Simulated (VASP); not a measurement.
# RbBr: density of states

RbBr, Fm-3m (no. 225), 2 atoms in the cell. LAK; PAW potentials Rb_sv, Br (PBE set).

What the run is for: density of states.

## Input

INCAR:
```
SYSTEM = RbBr
METAGGA = LAK
ISMEAR = -5
LWAVE = .False.
LCHARG = .False.
NBANDS = 24
PREC = Accurate
LASPH = .True.
LREAL = .False.
ALGO = Normal
EDIFF = 1E-6
NELM = 120
GGA_COMPAT = .False.
ENCUT = 440
EFERMI = MIDGAP
LMIXTAU = .True.
NEDOS = 4001
LORBIT = 11
KPAR = 2
```

KPOINTS:
```
Automatic mesh
0
Gamma
  20 20 20
  0 0 0
```

POSCAR:
```
RbBr
1.0
    0.0000000000      3.4270000000      3.4270000000
    3.4270000000      0.0000000000      3.4270000000
    3.4270000000      3.4270000000      0.0000000000
Rb Br
1 1
Direct
    0.0000000000      0.0000000000      0.0000000000
    0.5000000000      0.5000000000      0.5000000000
```

Commands:
```
cat potpaw_PBE.64/Rb_sv/POTCAR potpaw_PBE.64/Br/POTCAR > POTCAR
mpirun -np 2 vasp_std > vasp.out
```

## Result

- Gap on the mesh (eV): 4.845
- Fermi level (eV): 0.245

VASP 6.6.1 took 445 s on 2 cores (Intel Xeon 6975P-C (Granite Rapids)), a shared host.
